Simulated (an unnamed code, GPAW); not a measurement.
# Ballistic transport through 1,4-diethynylbenzene between two Pt chains, from relaxation to T(E), part 2 of 4

Wanted: T(E) of 1,4-diethynylbenzene between two Pt chains at a relaxed geometry in two programs, beside the unrelaxed structure.

GPAW 26.7.0 and the unnamed code; unnamed-code plane waves; relaxation of the junction with the lead ends held (the session's first sound run).

So far. Step 2 (Relaxing the atoms): The relaxation lowered the energy of the cell by 1.39 eV.

## 3. Plane-wave reference (PBE)

A plane-wave run comes first: its basis does not favour the atoms, so it serves as the reference for the orbital bases.

This step: unnamed-code plane waves; Landauer transmission by layers, zero bias (unnamed code).

Input file input.yaml:

```yaml
crystal:
  lattice:
    - [10.8102067226, 0.0, 0.0]
    - [0.0, 9.0, 0.0]
    - [0.0, 0.0, 48.1806335336]
  atoms:
    - { symbol: Pt, position: [0.5, 0.5, 0.0249062727] }
    - { symbol: Pt, position: [0.5, 0.5, 0.0747188182] }
    - { symbol: Pt, position: [0.5, 0.5, 0.1245313637] }
    - { symbol: Pt, position: [0.5, 0.5, 0.1743439092] }
    - { symbol: Pt, position: [0.5, 0.5, 0.2241564547] }
    - { symbol: Pt, position: [0.5, 0.5, 0.2739690002] }
    - { symbol: Pt, position: [0.5472652655, 0.4993153725, 0.3248153663] }
    - { symbol: Pt, position: [0.469498788, 0.4993914231, 0.3740454386] }
    - { symbol: C, position: [0.4974328807, 0.4994430225, 0.4134292784] }
    - { symbol: C, position: [0.5009343662, 0.499452659, 0.4397780909] }
    - { symbol: C, position: [0.5006676799, 0.4994700361, 0.4693652936] }
    - { symbol: H, position: [0.7005526598, 0.504414342, 0.4749230968] }
    - { symbol: H, position: [0.3006057081, 0.4944489684, 0.4745858105] }
    - { symbol: C, position: [0.6119282903, 0.5022658384, 0.4856987781] }
    - { symbol: C, position: [0.3888490157, 0.4966771157, 0.4855191856] }
    - { symbol: C, position: [0.6114088995, 0.5022770621, 0.5145298885] }
    - { symbol: C, position: [0.3883230495, 0.4967966638, 0.5143492656] }
    - { symbol: H, position: [0.6996475872, 0.5044602908, 0.5254656165] }
    - { symbol: H, position: [0.2996941461, 0.4947140961, 0.525123984] }
    - { symbol: C, position: [0.4995929126, 0.499583314, 0.5306823332] }
    - { symbol: C, position: [0.4992914329, 0.4996577055, 0.5602688858] }
    - { symbol: C, position: [0.5027258711, 0.4997869594, 0.5866175411] }
    - { symbol: Pt, position: [0.5305297026, 0.5004673678, 0.6260044817] }
    - { symbol: Pt, position: [0.4525913244, 0.4990112785, 0.6752030275] }
    - { symbol: Pt, position: [0.5, 0.5, 0.7260309998] }
    - { symbol: Pt, position: [0.5, 0.5, 0.7758435453] }
    - { symbol: Pt, position: [0.5, 0.5, 0.8256560908] }
    - { symbol: Pt, position: [0.5, 0.5, 0.8754686363] }
    - { symbol: Pt, position: [0.5, 0.5, 0.9252811818] }
    - { symbol: Pt, position: [0.5, 0.5, 0.9750937273] }
kpoints:
  mp_grid: { grid: [1, 1, 2] }
hamiltonian:
  xc: pbe
scf:
  occupations: { method: fermi_dirac, width: 0.1 }
output:
  transmission:
    leads: [[0, 1]]
    e_range: [-2, 2]
    de: 0.025
    kmesh: [1, 1]
    reduced_basis: true
  write_potential: true
  write_density: true
  volumetric_format: npy
  elf: true
```

Started as:

```console
> dft run input.yaml --threads 4 --pin off --max-ram 8192MiB --backend cpu --events-out ev --progress --plain --runs-dir out
```

Numbers of over 12 decimals in the logs are rounded to 6 here.

Log:

```text
[...]
Crystal: 30 atoms, lattice volume = 4687.583 Å³
Basis set: ecut = 420 eV, 91487 PW (Γ)
Bands: 200, of which v1, the nominal top of the filled ones, is band 166 counted from 1 (165 counted from 0)
Symmetry: 1 space group operations
[...]
k-points: 2
[...]
SCF iter   1: F=—  HF=-202894.718078 eV  |F-HF|=—  |Δ(HF+E_count)|=         —  Δρ=7.68e-3  dr2=3.40e1  ethr=1.77e-3  ⟨swp⟩=6.5  Hψ=1523  notcnv=0  defer=23
[...]
SCF iter  11: F=-202894.132479 eV  HF=-202894.132479 eV  |F-HF|=1.21e-7  |Δ(HF+E_count)|=   7.74e-7  Δρ=5.51e-7  dr2=2.72e-8  ethr=3.01e-11  ⟨swp⟩=16.0  Hψ=1274  notcnv=0
SCF 1 converged in 11 iterations: F = -202894.132479 eV  dr2 = 2.72e-8
[...]
transmission: 8 of 77 steps passed
transmission: 16 of 77 steps passed
[...]
transmission: 77 of 77 steps passed
WARN: The output density's exchange-correlation potential varies sharply where the density is thin. Do not read a vacuum level from v_tot or v_xc, or from such a field of the output density. On a cell that repeats whose density bears no net charge and no dipole along the vacuum's axis use v_es (v_loc + v_h of the components); under efield.dipole_correction with no amplitude use v_es + v_field, which holds any externa [...]
SCF converged after 11 iterations
Free energy (F): -202894.132479 eV
[...]
Internal energy: -202892.993567 eV  (E = F + TS)
E sigma→0 (E₀):  -202893.563023 eV
Entropy (-TS):   -1.138912 eV (-37.964 meV/atom)
Fermi energy:    -4.299350 eV
[...]
--- Band table (eV) ---
  k-point 0: bands = [... 162 lower, -4.4830, -4.4563, -4.4525, -4.3373, -4.2855, -4.2132, -4.1815, -4.0396, ... 30 higher]
  k-point 1: bands = [... 162 lower, -4.5213, -4.4910, -4.4532, -4.2874, -4.2103, -4.1817, -4.1530, -4.1529, ... 30 higher]
--- Transmission ---
  basis      : 855 plane waves across, 77 finite elements along
  points     : 1, standing for a mesh of 1 x 1
  filling    : by the input's occupations and mesh, since the crystals that have channels conduct as metals do. If one of these is a semiconductor, that mesh has misplaced its level
  energies   : 161 from -2.000000 to 2.000000 eV about the Fermi level, 0.025000 eV apart; the leads are filled to 0.000000 eV, and channels, transmission and decay are at 0.000000 eV
  crystal 0  : Pt1, at the sites [0, 1], period 2.4000 Å, over 28.80 Å; its Hamiltonian steps by up to 16.9 meV
    offset         : up to 0.0000 Å between an atom of the period and one for which it stands
    filled         : 6.4 meV under the level at which it is neutral
    channels       : 4.000000e0 a spin
    conductance    : 3.1855e14 S/m² at 300 K; may be off by some 0.0 % by where its bands' edges are placed, 0.0 % from the distance to neutral
  junction   : crystal 0 to crystal 0, 0.70 to 46.48 Å
    transmission   : 7.045675e-1 a spin
    conductance    : 5.7012e13 S/m² at 300 K (5.7006e13 on every other energy)
    error estimate : 0.0 % from the energy spacing and 0.0 % from band edges of the leads and from resonances (wavevectors taken as independent; lower de), 9.0 % from the steps of its leads' Hamiltonians or their offsets (lay more layers), 1.7 % from the distance to neutral
    resistance     : 1.4401e-2 Ω µm² beyond half of each lead's own
```

Run time: 2.1 h. Hardware: 4 threads of Arm Neoverse N1, shared host; peak memory 6.8 GiB; 6.7 h of CPU time.

Reading the cycles: dr2 is the Hartree energy of the density residual (eV), the measure of convergence; HF is the Harris–Foulkes estimate of the energy, which meets the free energy F at convergence.

This step gave:

```
free energy                                             : -202894.1325 eV
lead level                                              : 0 eV from the Fermi level
transmission at the Fermi level (one spin)              : 0.7046
open channels of the lead at the Fermi level (one spin) : 4
step of the potential along the lead                    : 16.9 meV
offset of the lead                                      : 0 Å
filling of the lead less its bulk value, in size        : 6.4 meV
conductance                                             : 0.7159 G₀
```

One spin. Table of transmission, zone mean by energy, zero at the Fermi level:

```csv
energy (eV),"transmission, zone mean"
-2.000,0.647
-1.900,0.732
-1.800,0.817
-1.700,0.872
-1.600,0.890
-1.500,0.880
-1.400,0.836
-1.300,0.882
-1.200,0.925
-1.100,0.967
-1.000,0.995
-0.950,0.999
-0.900,0.993
-0.800,0.744
-0.700,0.884
-0.600,0.959
-0.525,1.01
-0.500,0.992
-0.400,0.840
-0.375,1.00
-0.300,0.727
-0.200,0.552
-0.100,0.568
0.000,0.705
0.100,0.943
0.150,1.00
0.200,0.887
0.300,0.395
0.400,0.138
0.500,0.0511
0.600,0.0194
0.700,0.00621
0.800,9.8e-6
0.900,7.3e-6
1.000,5.6e-6
1.100,4.4e-6
1.200,3.5e-6
1.300,2.8e-6
1.400,2.2e-6
1.500,1.8e-6
1.600,1.4e-6
1.700,1.1e-6
1.800,8.7e-7
1.900,6.5e-7
2.000,4.6e-7
```

One spin. The open channels, zone mean by energy, zero at the Fermi level:

```csv
energy (eV),"open channels, zone mean"
-2.000,3
-1.800,3
-1.600,3
-1.400,6
-1.200,6
-1.000,6
-0.800,6
-0.600,6
-0.400,4
-0.200,4
0.000,4
0.200,4
0.400,3
0.600,3
0.800,1
1.000,1
1.200,1
1.400,1
1.600,1
1.800,1
2.000,1
```

Crystal 0, spin -, k parallel (0, 0); distinct values, listed up to 1.5 1/Å. Im kz of the slowest decaying states against energy, zero at the Fermi level:

```csv
energy (eV),decay 1 (Å⁻¹),decay 2 (Å⁻¹),decay 3 (Å⁻¹),decay 4 (Å⁻¹)
-2.0000,0.388,0.614,0.614,1.38
-1.7500,0.240,0.470,0.471,1.35
-1.5000,0.222,0.223,1.33,1.35
-1.2500,1.31,1.33,1.36,1.46
-1.0000,1.28,1.30,1.34,1.43
-0.7500,1.26,1.28,1.31,1.41
-0.5000,1.23,1.25,1.29,1.39
-0.2500,0.308,0.308,1.20,1.23
0.0000,0.469,1.18,1.20,1.23
0.2500,0.571,1.15,1.18,1.21
0.5000,0.194,0.647,1.12,1.15
0.7500,0.291,0.708,1.10,1.12
1.0000,0.115,0.115,0.358,0.757
1.2500,0.163,0.164,0.410,0.798
1.5000,0.193,0.194,0.452,0.834
1.7500,0.212,0.213,0.488,0.865
2.0000,0.223,0.224,0.518,0.891
```

Crystal 0, spin -, k parallel (0, 0). Table of Re kz of states that move upwards by energy, zero at the Fermi level:

```csv
energy (eV),channel 1 (Å⁻¹),channel 2 (Å⁻¹),channel 3 (Å⁻¹),channel 4 (Å⁻¹),channel 5 (Å⁻¹),channel 6 (Å⁻¹)
-2.000,-0.640,-0.640,0.727,-,-,-
-1.800,-0.601,-0.600,0.748,-,-,-
-1.600,-0.562,-0.562,0.769,-,-,-
-1.400,-0.524,-0.524,0.158,0.159,0.275,0.790
-1.200,-0.487,-0.487,0.392,0.433,0.434,0.814
-1.000,-0.450,-0.450,0.482,0.613,0.613,0.839
-0.800,-0.414,-0.414,0.557,0.778,0.778,0.868
-0.600,-0.377,-0.377,0.622,0.902,0.958,0.958
-0.400,-0.340,-0.340,0.677,0.943,-,-
-0.200,-0.302,-0.302,0.725,0.995,-,-
0.000,-0.263,-0.263,0.765,1.06,-,-
0.200,-0.221,-0.221,0.798,1.16,-,-
0.400,-0.175,-0.175,0.827,-,-,-
0.600,-0.119,-0.119,0.852,-,-,-
0.800,0.874,-,-,-,-,-
1.000,0.895,-,-,-,-,-
1.200,0.914,-,-,-,-,-
1.400,0.933,-,-,-,-,-
1.600,0.951,-,-,-,-,-
1.800,0.968,-,-,-,-,-
2.000,0.985,-,-,-,-,-
```

The electrostatic potential energy of an electron (with the applied field's), less the Fermi level, planar mean oscillates, so the rows of the table below give means over windows of 2.38 Å about each position, cut where the curve ends. Its first 14 maxima inside the range that stand out by 2 % of the span (Å: eV): 2.4: 5.78, 4.8: 5.78, 7.1: 5.78, 9.7: 5.77, 12.0: 5.77, 14.4: 5.79, 16.8: 5.69, 19.2: 5.67, 20.5: 5.42, 21.9: 5.11, 24.1: 4.69, 26.3: 5.11, 27.7: 5.42, 29.0: 5.67. Its first 14 minima: 1.2: 4.14, 3.6: 4.13, 5.9: 4.16, 8.3: 4.15, 10.9: 4.14, 13.2: 4.14, 15.6: 4.13, 18.0: 4.11, 19.9: 4.94, 21.3: 4.69, 23.3: 3.30, 24.8: 3.30, 26.9: 4.69, 28.3: 4.94.

The electrostatic potential energy of an electron (with the applied field's), less the Fermi level, planar mean by z; means over each step:

```csv
z (Å),"electrostatic potential energy of an electron (with the applied field's), less the Fermi level, planar mean (eV)"
1.19,4.98
3.57,4.97
5.95,4.98
8.33,4.97
10.71,4.97
13.09,4.97
15.47,4.96
17.85,4.92
20.23,5.17
22.61,4.13
24.99,4.01
27.37,5.04
29.75,4.90
32.13,4.94
34.51,4.99
36.89,4.97
39.27,4.98
41.65,4.99
44.03,4.98
46.41,4.98
```

The valence density, planar mean oscillates, so the rows of the table below give means over windows of 2.38 Å about each position, cut where the curve ends. Its first 14 maxima inside the range that stand out by 2 % of the span (Å: e/Å³): 1.2: 0.166, 3.6: 0.165, 5.9: 0.165, 8.3: 0.163, 10.9: 0.164, 13.2: 0.165, 15.6: 0.164, 18.0: 0.165, 20.8: 0.0348, 23.0: 0.0981, 25.1: 0.0981, 27.4: 0.0348, 30.2: 0.165, 32.6: 0.164. Its first 14 minima: 2.4: 0.0188, 4.8: 0.0188, 7.1: 0.0190, 9.7: 0.0191, 12.0: 0.0189, 14.4: 0.0172, 16.8: 0.0180, 19.2: 0.0230, 21.9: 0.0269, 24.1: 0.0550, 26.3: 0.0269, 29.0: 0.0231, 31.4: 0.0181, 33.8: 0.0172.

The valence density, planar mean by z; means over each step:

```csv
z (Å),"valence density, planar mean (e/Å³)"
1.19,0.0776
3.57,0.0775
5.95,0.0776
8.33,0.0775
10.71,0.0775
13.09,0.0774
15.47,0.0775
17.85,0.0778
20.23,0.0310
22.61,0.0583
24.99,0.0654
27.37,0.0316
29.75,0.0787
32.13,0.0777
34.51,0.0766
36.89,0.0773
39.27,0.0773
41.65,0.0774
44.03,0.0772
46.41,0.0773
```

Valence density in the ca plane at fractional y = 0.494, with atoms of Pt and C and H within 0.2 Å of it. It is the smooth field of the valence electrons, not physical close to the nuclei.

Values in units of 1e0 e/Å³, 13 rows by 16 columns, each cell a mean:
```
0.0 0.0 0.0 0.0 0.0 0.0 0.0 0.0 0.0 0.0 0.0 0.0 0.0 0.0 0.0 0.0
0.0 0.0 0.0 0.0 0.0 0.0 0.0 0.0 0.0 0.0 0.0 0.0 0.0 0.0 0.0 0.0
0.0 0.0 0.0 0.0 0.0 0.0 0.0 0.0 0.0 0.0 0.0 0.0 0.0 0.0 0.0 0.0
0.0 0.0 0.0 0.0 0.0 0.0 0.0 0.1 0.7 0.2 0.7 0.2 0.0 0.0 0.0 0.0
0.5 0.8 0.1 0.0 0.0 0.0 0.0 0.1 1.4 1.4 1.6 0.3 0.0 0.1 0.1 0.4
3.8 6.6 0.5 1.0 0.4 0.7 0.8 0.6 1.6 1.2 1.6 0.7 0.7 0.8 0.8 6.2
2.1 3.6 1.3 8.0 1.9 1.8 1.8 1.6 1.5 0.3 1.3 1.6 1.8 1.8 1.3 5.9
0.1 0.2 0.6 4.5 0.9 0.5 0.4 0.4 1.5 1.6 1.7 0.5 0.4 0.4 0.2 0.4
0.0 0.0 0.1 0.2 0.1 0.0 0.0 0.1 1.5 1.0 1.5 0.3 0.0 0.0 0.0 0.0
0.0 0.0 0.0 0.0 0.0 0.0 0.0 0.1 0.4 0.1 0.4 0.1 0.0 0.0 0.0 0.0
0.0 0.0 0.0 0.0 0.0 0.0 0.0 0.0 0.0 0.0 0.0 0.0 0.0 0.0 0.0 0.0
0.0 0.0 0.0 0.0 0.0 0.0 0.0 0.0 0.0 0.0 0.0 0.0 0.0 0.0 0.0 0.0
0.0 0.0 0.0 0.0 0.0 0.0 0.0 0.0 0.0 0.0 0.0 0.0 0.0 0.0 0.0 0.0
```
Columns run along c (16.0 Å, from fractional 0.31 to 0.64 of the cell), rows up along a (10.8 Å). Atoms in or near the plane, at fractional coordinates: Pt at (0.32, 0.55), Pt at (0.37, 0.47), C at (0.41, 0.50), C at (0.44, 0.50), C at (0.47, 0.50), H at (0.47, 0.70), H at (0.47, 0.30), C at (0.49, 0.61), C at (0.49, 0.39), C at (0.51, 0.61), C at (0.51, 0.39), H at (0.53, 0.70), H at (0.53, 0.30), C at (0.53, 0.50) and more.

Electrostatic potential energy in the ca plane at fractional y = 0.494, with atoms of Pt and C and H within 0.2 Å of it. With pseudopotentials it is smooth inside the atoms' cores, unlike the true potential.

Values in eV, 13 rows by 16 columns, each cell a mean:
```
  2   2   2   2   2   1   1   1   1   1   1   1   1   1   2   2
  2   2   2   2   2   1   1   1   1   1   1   1   1   1   2   2
  2   2   2   2   2   2   1   0   0   0   0   0   1   1   2   2
  1   1   1   2   2   2   1  -1 -19  -2 -16  -5   1   2   2   1
 -8 -13   0   1   2   2   1  -1 -33 -30 -41  -3   1   1   0  -6
-42 -60  -8 -14  -4 -14 -16 -12 -34 -25 -38 -14 -16 -16 -14 -58
-27 -40 -22 -66 -29 -56 -52 -38 -42  -5 -31 -43 -55 -49 -26 -56
 -1  -1 -12 -48 -14  -7  -6  -6 -38 -35 -45  -8  -7  -5  -2  -5
  2   2   0  -2   0   2   1  -1 -32 -20 -35  -4   1   2   2   2
  2   2   2   2   2   2   1  -1 -13  -1 -11  -3   1   2   2   2
  2   2   2   2   2   1   1   1   0   0   0   0   1   1   2   2
  2   2   2   2   2   1   1   1   1   1   1   1   1   1   2   2
  2   2   2   2   2   1   1   1   1   1   1   1   1   1   2   2
```
Columns run along c (16.0 Å, from fractional 0.31 to 0.64 of the cell; values clipped at the 3rd and 97th percentile), rows up along a (10.8 Å). Atoms in or near the plane, at fractional coordinates: Pt at (0.32, 0.55), Pt at (0.37, 0.47), C at (0.41, 0.50), C at (0.44, 0.50), C at (0.47, 0.50), H at (0.47, 0.70), H at (0.47, 0.30), C at (0.49, 0.61), C at (0.49, 0.39), C at (0.51, 0.61), C at (0.51, 0.39), H at (0.53, 0.70), H at (0.53, 0.30), C at (0.53, 0.50) and more.

ELF in the ca plane at fractional y = 0.494, with atoms of Pt and C and H within 0.2 Å of it. It is the smooth field of the valence electrons, not physical close to the nuclei.

Ten even steps from '0' (0.00 × 1e-1) to '9' (9.98 × 1e-1), each cell a mean:
```
00000000000000000000000000000000000000000000
00000000000000000000000000000000000000000000
00000000000000000000000000000000000000000000
00244200001343100000000000000000000000000000
01589730005887300000000000000000000000000000
01799961038999500000000001000000000000000000
01799982159999400000000112110000000000000000
00489985469997100111001233210000000011211011
20047636744762003443211234311121111122322122
53136526842652246766532455411333222223432223
66658865558865666886763666522443332245653234
17832641026416842772573566633455533356664346
37745752237646854874673455433466643356653335
65458856756864467887763333332466642334543323
31036416831651025665432223221345432223332222
00279866657984001332110111111233321112221112
00699983269998200000000000001122210001110001
01899971049999500000000000000111100000000000
01799940028998400000000000000000000000000000
00377510003775200000000000000000000000000000
00122100000221000000000000000000000000000000
00000000000000000000000000000000000000000000
00000000000000000000000000000000000000000000
00000000000000000000000000000000000000000000
```
Columns run along c (16.0 Å, from fractional 0.44 to 0.77 of the cell), rows up along a (10.8 Å). Atoms in or near the plane, at fractional coordinates: C at (0.47, 0.50), H at (0.47, 0.70), H at (0.47, 0.30), C at (0.49, 0.61), C at (0.49, 0.39), C at (0.51, 0.61), C at (0.51, 0.39), H at (0.53, 0.70), H at (0.53, 0.30), C at (0.53, 0.50), C at (0.56, 0.50), C at (0.59, 0.50), Pt at (0.63, 0.53), Pt at (0.68, 0.45) and more.

The largest of the program's own error estimates on the conductance is 9 %. T at the Fermi level is 0.705 of 4 open channels a spin, without spin-orbit coupling, which is large for these atoms.

[end of part 2 of 4]

[Logs are printed without paths, hosts, clocks, repeated set-up lines and the standing remarks that a program may print on its own settings, such as how far it seeks lower states.]

[Hosts, paths, dates, database ids (printed as entryN), source tags and the programs' standing remarks are cut or masked in the printed files.]
